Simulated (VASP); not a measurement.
# AlAs in VASP: one cell, several levels of theory

Zincblende AlAs, under -2.0 % biaxial strain in x and y, free along z is computed at one geometry. Runs: PBE, r2SCAN. The results are then set beside those of the unnamed code for the same cell.

Program: VASP 6.6.1. PAW datasets, plane waves. (Simulation; spin polarisation is off.)

## Step 1: The system as given

The cell comes from an earlier relaxation with r2SCAN in another program, then strained, with the atoms relaxed again.

Space group I-4m2 (No. 119), tetragonal; conventional cell a = 3.935 Å, c = 5.784 Å, 22.38 Å³ an atom. Around Al lie 4 As at 2.44 Å; around As lie 4 Al at 2.44 Å.

The structure in full:

```
CELL_PARAMETERS angstrom
0.00000 2.78215 2.89177
2.78215 0.00000 2.89177
2.78215 2.78215 0.00000
ATOMIC_POSITIONS crystal
Al 0.00000 0.00000 0.00000
As 0.25000 0.25000 0.25000
```

## Step 2: Single point with PBE

File INCAR:

```
ENCUT = 520.000000
SIGMA = 0.020000
EDIFF = 1.00e-07
GGA = PE
PREC = Accurate
IBRION = -1
ISIF = 2
ISMEAR = -1
NBANDS = 11
NELM = 120
NSW = 0
LASPH = .TRUE.
LCHARG = .FALSE.
LWAVE = .FALSE.
LREAL = .FALSE.
```

File KPOINTS:

```
KPOINTS created by Atomic Simulation Environment
0
Gamma
8 8 8
0 0 0
```

File KPOINTS_OPT:

```
special points
7
Reciprocal
0.0000000000 0.0000000000 0.0000000000 1
-0.5000000000 -0.5000000000 0.0000000000 1
-0.3750000000 -0.3750000000 0.2500000000 1
-0.3750000000 0.0000000000 0.3750000000 1
0.0000000000 0.0000000000 0.5000000000 1
-0.5000000000 -0.2500000000 0.2500000000 1
0.0000000000 0.5000000000 0.5000000000 1
```

File POSCAR:

```
Al As
 1.0000000000000000
     0.0000000000000000    2.7821461449000000    2.8917697972999998
     2.7821461449000000    0.0000000000000000    2.8917697972999998
     2.7821461449000000    2.7821461449000000    0.0000000000000000
 Al  As
   1   1
Cartesian
  0.0000000000000000  0.0000000000000000  0.0000000000000000
  1.3910730724500000  1.3910730724500000  1.4458848986500001
```

Potentials: the recommended PBE PAW datasets, 8 valence electrons in the neutral cell.

On the command line:

```sh
$ mpirun -np 1 vasp_std
```

Printed to the terminal (iteration lines stand in OSZICAR):

```text
POSCAR found type information on POSCAR AlAs
 POSCAR found :  2 types and       2 ions
 LDA part: xc-table for (Slater+PW92), standard interpolation
 POSCAR, INCAR and KPOINTS ok, starting setup
 FFT: planning ... GRIDC
 FFT: planning ... GRID_SOFT
 FFT: planning ... GRID
 WAVECAR not read
 entering main loop
 Start KPOINTS_OPT (optional k-point list driver)
k-point batch [1-7\7]
```

OSZICAR:

```text
N       E                     dE             d eps       ncg     rms          rms(c)
DAV:   1     0.138402932317E+02    0.13840E+02   -0.29622E+03  1314   0.541E+02
DAV:   2    -0.861759242313E+01   -0.22458E+02   -0.21347E+02  1675   0.874E+01
DAV:   3    -0.957226373871E+01   -0.95467E+00   -0.95296E+00  1631   0.180E+01
DAV:   4    -0.958009284100E+01   -0.78291E-02   -0.78285E-02  1517   0.195E+00
DAV:   5    -0.958025062323E+01   -0.15778E-03   -0.15778E-03  1663   0.271E-01    0.326E+00
DAV:   6    -0.938756112590E+01    0.19269E+00   -0.33131E-01  1430   0.210E+00    0.189E+00
DAV:   7    -0.935275160231E+01    0.34810E-01   -0.17138E-01  1513   0.163E+00    0.684E-01
DAV:   8    -0.935329490192E+01   -0.54330E-03   -0.11199E-02  1462   0.499E-01    0.108E-01
DAV:   9    -0.935340953176E+01   -0.11463E-03   -0.40388E-04  1565   0.116E-01    0.594E-02
DAV:  10    -0.935353242384E+01   -0.12289E-03   -0.16183E-04  1443   0.685E-02    0.676E-03
DAV:  11    -0.935353622838E+01   -0.38045E-05   -0.18574E-05  1589   0.189E-02    0.587E-03
DAV:  12    -0.935353606825E+01    0.16012E-06   -0.21192E-06  1496   0.689E-03    0.171E-03
DAV:  13    -0.935353623951E+01   -0.17125E-06   -0.13866E-07  1534   0.203E-03    0.152E-03
DAV:  14    -0.935353623748E+01    0.20267E-08   -0.33625E-08   809   0.802E-04
   1 F= -.93535362E+01 E0= -.93535362E+01  d E =-.221228E-10
       N       E                     dE             ncg
DAV:   1     0.830651638981E+03   -0.15341E+04      154
DAV:   2     0.666056826280E+03   -0.16459E+03      205
DAV:   3     0.659600865479E+03   -0.64560E+01      225
DAV:   4     0.659560656863E+03   -0.40209E-01      191
DAV:   5     0.659559924594E+03   -0.73227E-03      193
DAV:   6     0.659559902753E+03   -0.21841E-04      196
DAV:   7     0.659559902019E+03   -0.73408E-06      203
DAV:   8     0.659559901995E+03   -0.23701E-07      184
```

The lines after F= are the extra pass for the points of KPOINTS_OPT, at fixed density; their E is not a total energy.

Parts of OUTCAR:

```text
k-points           NKPTS =     59   k-points in BZ     NKDIM =     59   number of bands    NBANDS=     11

   NELECT =       8.0000    total number of electrons

   dimension x,y,z NGX =    30 NGY =   30 NGZ =   30
   dimension x,y,z NGXF=    60 NGYF=   60 NGZF=   60

  energy-cutoff  :      520.00
  volume of cell :       44.77
      direct lattice vectors                 reciprocal lattice vectors
     0.000000000  2.782146145  2.891769797    -0.179717374  0.179717374  0.172904496
     2.782146145  0.000000000  2.891769797     0.179717374 -0.179717374  0.172904496
     2.782146145  2.782146145  0.000000000     0.179717374  0.179717374 -0.172904496

 k-points in reciprocal lattice and weights: KPOINTS created by Atomic Simulation Env
   0.00000000  0.00000000  0.00000000       0.002
   0.12500000  0.00000000  0.00000000       0.016
   0.25000000  0.00000000  0.00000000       0.016
   0.37500000  0.00000000  0.00000000       0.016
   0.50000000  0.00000000  0.00000000       0.008
   0.12500000  0.12500000  0.00000000       0.004
   0.25000000  0.12500000  0.00000000       0.016
   0.37500000  0.12500000  0.00000000       0.016
[... 51 more k-points ...]

 E-fermi :   4.4462

 k-point     1 :       0.0000    0.0000    0.0000
  band No.  band energies     occupation
      1      -7.9352      2.00000
      2       3.8671      2.00000
      3       4.0709      2.00000
      4       4.0709      2.00000
      5       6.1535      0.00000
      6       8.2979      0.00000
      7       8.2979      0.00000
      8       8.3568      0.00000
      9      12.6551      0.00000
     10      12.9466      0.00000
     11      13.3997      0.00000

 k-point     2 :       0.1250    0.0000    0.0000
  band No.  band energies     occupation
      1      -7.7795      2.00000
      2       2.5710      2.00000
      3       3.7571      2.00000
      4       3.9257      2.00000
      5       6.8745      0.00000
      6       8.5552      0.00000
      7       8.5915      0.00000
      8       8.7966      0.00000
      9      12.1379      0.00000
     10      12.7024      0.00000
     11      13.6656      0.00000

 k-point     3 :       0.2500    0.0000    0.0000
  band No.  band energies     occupation
      1      -7.3466      2.00000
      2       0.5935      2.00000
      3       3.3962      2.00000
      4       3.6399      2.00000
      5       6.6557      0.00000
      6       8.8666      0.00000
      7       9.0094      0.00000
      8      10.5323      0.00000
      9      12.2400      0.00000
     10      12.4174      0.00000
     11      13.4929      0.00000

 k-point     4 :       0.3750    0.0000    0.0000
  band No.  band energies     occupation
      1      -6.7845      2.00000
      2      -0.9787      2.00000
      3       3.1096      2.00000
      4       3.4133      2.00000
      5       6.2930      0.00000
      6       8.6992      0.00000
      7       8.9589      0.00000
      8      11.7695      0.00000
      9      13.5386      0.00000
     10      13.5643      0.00000
     11      14.0528      0.00000

 k-point     5 :       0.5000    0.0000    0.0000
  band No.  band energies     occupation
      1      -6.4824      2.00000
      2      -1.6270      2.00000
      3       3.0051      2.00000
      4       3.3315      2.00000
      5       6.1572      0.00000
      6       8.5774      0.00000
      7       8.8517      0.00000
      8      11.7897      0.00000
      9      15.1639      0.00000
     10      15.4516      0.00000
     11      15.9510      0.00000

 k-point     6 :       0.1250    0.1250    0.0000
  band No.  band energies     occupation
      1      -7.7367      2.00000
      2       2.5180      2.00000
      3       3.5901      2.00000
      4       3.5901      2.00000
      5       7.5319      0.00000
      6       7.7519      0.00000
      7       9.1084      0.00000
      8       9.1084      0.00000
      9      11.0063      0.00000
     10      13.6619      0.00000
     11      13.9646      0.00000

 k-point     7 :       0.2500    0.1250    0.0000
  band No.  band energies     occupation
      1      -7.4021      2.00000
      2       1.0788      2.00000
      3       3.1268      2.00000
      4       3.2263      2.00000
      5       7.4714      0.00000
      6       8.2202      0.00000
      7       9.5584      0.00000
      8       9.7753      0.00000
      9      11.3938      0.00000
     10      13.5458      0.00000
     11      14.7747      0.00000

[... the tables of k-points 8 to 59 left out ...]

  Total        1.2652108      1.2652108      0.6349098      0.0000000     -0.0000000      0.0000000
  in kB       45.2814049     45.2814049     22.7231742      0.0000000     -0.0000000      0.0000000
  external PRESSURE =      37.7619947 kB  Pullay stress =       0.0000000 kB

 POSITION                                       TOTAL-FORCE (eV/Angst)
 -----------------------------------------------------------------------------------
      0.00000      0.00000      0.00000         0.000000      0.000000      0.000000
      1.39107      1.39107      1.44588        -0.000000     -0.000000     -0.000000
 -----------------------------------------------------------------------------------
    total drift:                               -0.000000     -0.000000     -0.000000

  FREE ENERGIE OF THE ION-ELECTRON SYSTEM (eV)
  ---------------------------------------------------
  free  energy   TOTEN  =        -9.3535362375 eV

  energy  without entropy=       -9.3535362375  energy(sigma->0) =       -9.35353624
```

Hardware: 1 MPI rank of Intel Xeon Platinum 8488C, shared host.

The levels at the points of KPOINTS_OPT are read from vasprun.xml.

Levels at the named points, in eV from the top of band v (v: the last filled band by count, c: the next):

| point | v−1 | v | c | c+1 |
| --- | --- | --- | --- | --- |
| Γ | 0.00 | 0.00 | 2.08 | 4.23 |
| X | -2.09 | -2.09 | 1.48 | 2.46 |
| U | -3.53 | -1.71 | 2.35 | 5.25 |
| K | -3.53 | -1.98 | 2.07 | 4.78 |
| L | -1.07 | -0.74 | 2.09 | 4.51 |
| W | -3.29 | -2.93 | 4.37 | 5.70 |

Gap with PBE: 1.28 eV, valence top at Γ, conduction bottom at (0.00, 0.50, 0.50). Least direct gap: 2.08 eV. Pressure: 3.78 GPa; the forces vanish within 0.01 eV/Å.

## Step 3: r2SCAN at this geometry

File INCAR:

```
ENCUT = 520.000000
SIGMA = 0.010000
EDIFF = 1.00e-07
ALGO = Normal
METAGGA = R2SCAN
PREC = Accurate
IBRION = -1
ISIF = 2
ISMEAR = 0
NBANDS = 11
NELM = 120
NSW = 0
LASPH = .TRUE.
LCHARG = .FALSE.
LWAVE = .FALSE.
LREAL = .FALSE.
```

KPOINTS is that of step 2.

KPOINTS_OPT is that of step 2.

POSCAR is that of step 2.

On the command line:

```sh
$ mpirun -np 1 vasp_std
```

Standard output, without the iteration lines:

```text
POSCAR found type information on POSCAR AlAs
 POSCAR found :  2 types and       2 ions
 -----------------------------------------------------------------------------
|                                                                             |
|                                                                             |
|     You enforced a specific xc type in the INCAR file but a different       |
|     I HOPE YOU KNOW WHAT YOU ARE DOING!                                     |
|                                                                             |
 -----------------------------------------------------------------------------

 LDA part: xc-table for (None), standard interpolation
 POSCAR, INCAR and KPOINTS ok, starting setup
 FFT: planning ... GRIDC
 FFT: planning ... GRID_SOFT
 FFT: planning ... GRID
 WAVECAR not read
 entering main loop
 Start KPOINTS_OPT (optional k-point list driver)
k-point batch [1-7\7]
```

OSZICAR:

```text
N       E                     dE             d eps       ncg     rms          rms(c)
DAV:   1     0.541137096770E+00    0.54114E+00   -0.30644E+03  1314   0.559E+02
DAV:   2    -0.229140980504E+02   -0.23455E+02   -0.22272E+02  1694   0.908E+01
DAV:   3    -0.239112513619E+02   -0.99715E+00   -0.99547E+00  1626   0.188E+01
DAV:   4    -0.239193862251E+02   -0.81349E-02   -0.81342E-02  1505   0.204E+00
DAV:   5    -0.239195615069E+02   -0.17528E-03   -0.17528E-03  1678   0.293E-01    0.442E+00
DAV:   6    -0.226729022626E+02    0.12467E+01   -0.63175E-01  1472   0.355E+00    0.257E+00
DAV:   7    -0.226753187890E+02   -0.24165E-02   -0.18592E-01  1445   0.201E+00    0.105E+00
DAV:   8    -0.226814552960E+02   -0.61365E-02   -0.11741E-02  1623   0.680E-01    0.198E-01
DAV:   9    -0.226813092288E+02    0.14607E-03   -0.14194E-03  1540   0.164E-01    0.132E-01
DAV:  10    -0.226813472340E+02   -0.38005E-04   -0.12038E-04  1511   0.843E-02    0.404E-02
DAV:  11    -0.226813443620E+02    0.28720E-05   -0.74255E-06  1515   0.133E-02    0.217E-02
DAV:  12    -0.226813451122E+02   -0.75025E-06   -0.45484E-06  1531   0.884E-03    0.419E-03
DAV:  13    -0.226813452982E+02   -0.18596E-06   -0.58504E-07  1433   0.331E-03    0.620E-04
DAV:  14    -0.226813452258E+02    0.72400E-07   -0.19450E-08   832   0.878E-04
   1 F= -.22681345E+02 E0= -.22681345E+02  d E =-.573701E-37
       N       E                     dE             ncg
DAV:   1     0.819724957803E+03   -0.15450E+04      154
DAV:   2     0.645764794716E+03   -0.17396E+03      208
DAV:   3     0.639025591123E+03   -0.67392E+01      225
DAV:   4     0.638981945790E+03   -0.43645E-01      180
DAV:   5     0.638981019813E+03   -0.92598E-03      187
DAV:   6     0.638980989454E+03   -0.30360E-04      204
DAV:   7     0.638980988341E+03   -0.11122E-05      217
DAV:   8     0.638980988319E+03   -0.22122E-07      154
```

OUTCAR, selected sections:

```text
k-points           NKPTS =     59   k-points in BZ     NKDIM =     59   number of bands    NBANDS=     11

   NELECT =       8.0000    total number of electrons

   dimension x,y,z NGX =    30 NGY =   30 NGZ =   30
   dimension x,y,z NGXF=    60 NGYF=   60 NGZF=   60

  energy-cutoff  :      520.00
  volume of cell :       44.77
      direct lattice vectors                 reciprocal lattice vectors
     0.000000000  2.782146145  2.891769797    -0.179717374  0.179717374  0.172904496
     2.782146145  0.000000000  2.891769797     0.179717374 -0.179717374  0.172904496
     2.782146145  2.782146145  0.000000000     0.179717374  0.179717374 -0.172904496

 k-points in reciprocal lattice and weights: KPOINTS created by Atomic Simulation Env
   0.00000000  0.00000000  0.00000000       0.002
   0.12500000  0.00000000  0.00000000       0.016
   0.25000000  0.00000000  0.00000000       0.016
   0.37500000  0.00000000  0.00000000       0.016
   0.50000000  0.00000000  0.00000000       0.008
   0.12500000  0.12500000  0.00000000       0.004
   0.25000000  0.12500000  0.00000000       0.016
   0.37500000  0.12500000  0.00000000       0.016
[... 51 more k-points ...]

 E-fermi :   3.9365

 k-point     1 :       0.0000    0.0000    0.0000
  band No.  band energies     occupation
      1      -8.6159      2.00000
      2       3.6361      2.00000
      3       3.8499      2.00000
      4       3.8499      2.00000
      5       6.5844      0.00000
      6       8.4981      0.00000
      7       8.4981      0.00000
      8       8.5629      0.00000
      9      12.9296      0.00000
     10      13.6070      0.00000
     11      13.6979      0.00000

 k-point     2 :       0.1250    0.0000    0.0000
  band No.  band energies     occupation
      1      -8.4528      2.00000
      2       2.3827      2.00000
      3       3.5267      2.00000
      4       3.7027      2.00000
      5       7.2249      0.00000
      6       8.7790      0.00000
      7       8.8035      0.00000
      8       9.0554      0.00000
      9      12.4296      0.00000
     10      13.0138      0.00000
     11      14.3184      0.00000

 k-point     3 :       0.2500    0.0000    0.0000
  band No.  band energies     occupation
      1      -8.0000      2.00000
      2       0.3407      2.00000
      3       3.1543      2.00000
      4       3.4097      2.00000
      5       6.9557      0.00000
      6       9.0907      0.00000
      7       9.2365      0.00000
      8      10.9305      0.00000
      9      12.5692      0.00000
     10      12.7418      0.00000
     11      14.0536      0.00000

 k-point     4 :       0.3750    0.0000    0.0000
  band No.  band energies     occupation
      1      -7.4126      2.00000
      2      -1.2995      2.00000
      3       2.8564      2.00000
      4       3.1749      2.00000
      5       6.5803      0.00000
      6       8.9085      0.00000
      7       9.1747      0.00000
      8      12.2043      0.00000
      9      13.9689      0.00000
     10      14.0139      0.00000
     11      14.6090      0.00000

 k-point     5 :       0.5000    0.0000    0.0000
  band No.  band energies     occupation
      1      -7.0975      2.00000
      2      -1.9764      2.00000
      3       2.7475      2.00000
      4       3.0897      2.00000
      5       6.4408      0.00000
      6       8.7796      0.00000
      7       9.0595      0.00000
      8      12.2261      0.00000
      9      15.8131      0.00000
     10      16.0059      0.00000
     11      16.4528      0.00000

 k-point     6 :       0.1250    0.1250    0.0000
  band No.  band energies     occupation
      1      -8.4081      2.00000
      2       2.3429      2.00000
      3       3.3620      2.00000
      4       3.3620      2.00000
      5       7.8986      0.00000
      6       7.9649      0.00000
      7       9.3394      0.00000
      8       9.3394      0.00000
      9      11.2915      0.00000
     10      13.9767      0.00000
     11      14.6340      0.00000

 k-point     7 :       0.2500    0.1250    0.0000
  band No.  band energies     occupation
      1      -8.0580      2.00000
      2       0.8539      2.00000
      3       2.8990      2.00000
      4       2.9877      2.00000
      5       7.7144      0.00000
      6       8.5176      0.00000
      7       9.8159      0.00000
      8      10.0373      0.00000
      9      11.7681      0.00000
     10      13.8974      0.00000
     11      15.3957      0.00000

[... the tables of k-points 8 to 59 left out ...]

  Total        0.7068973      0.7068973     -0.0103105      0.0000000      0.0000000      0.0000000
  in kB       25.2995787     25.2995787     -0.3690087      0.0000000      0.0000000      0.0000000
  external PRESSURE =      16.7433829 kB  Pullay stress =       0.0000000 kB

 POSITION                                       TOTAL-FORCE (eV/Angst)
 -----------------------------------------------------------------------------------
      0.00000      0.00000      0.00000         0.000000      0.000000      0.000000
      1.39107      1.39107      1.44588        -0.000000     -0.000000     -0.000000
 -----------------------------------------------------------------------------------
    total drift:                               -0.000000     -0.000000     -0.000002

  FREE ENERGIE OF THE ION-ELECTRON SYSTEM (eV)
  ---------------------------------------------------
  free  energy   TOTEN  =       -22.6813452258 eV

  energy  without entropy=      -22.6813452258  energy(sigma->0) =      -22.68134523
```

Hardware: 1 MPI rank of Intel Xeon Platinum 8488C, shared host.

The levels at the points of KPOINTS_OPT are read from vasprun.xml.

Levels at the named points, in eV from the top of band v (v: the last filled band by count, c: the next):

| point | v−1 | v | c | c+1 |
| --- | --- | --- | --- | --- |
| Γ | 0.00 | 0.00 | 2.73 | 4.65 |
| X | -2.16 | -2.16 | 1.84 | 2.87 |
| U | -3.61 | -1.76 | 2.75 | 5.73 |
| K | -3.62 | -2.05 | 2.46 | 5.24 |
| L | -1.10 | -0.76 | 2.59 | 4.93 |
| W | -3.38 | -2.99 | 4.77 | 6.22 |

The r2SCAN gap is 1.63 eV and indirect (Γ to (0.00, 0.50, 0.50)), with 2.73 eV as the least direct one. Pressure: 1.67 GPa; the forces vanish within 0.01 eV/Å.

## Step 4: Results

| level | gap (eV) | pressure (GPa) | unnamed code: gap (eV) | unnamed code: pressure (GPa) |
| --- | --- | --- | --- | --- |
| PBE | 1.28 | 3.78 | 1.29 | 3.58 |
| r2SCAN | 1.63 | 1.67 | 1.64 | 1.71 |

The gap runs from 1.28 eV (PBE) to 1.63 eV (r2SCAN). At this one volume the pressure spans 1.7 GPa (r2SCAN) to 3.8 GPa (PBE): PBE wants the largest cell and r2SCAN the smallest. The two programs agree on the gap within 0.02 eV, far less than the spread between functionals. Datasets and cutoffs are each program's own. VASP's cell holds 8 valence electrons and the unnamed code's 18.

Wall times with 2 atoms in the input: PBE single point, 38 s; r2SCAN single point, 1.8 min. They ran on one MPI rank of Intel Xeon Platinum 8488C. The times give a sense of scale, and aren't a controlled comparison. The machines were shared with other jobs.
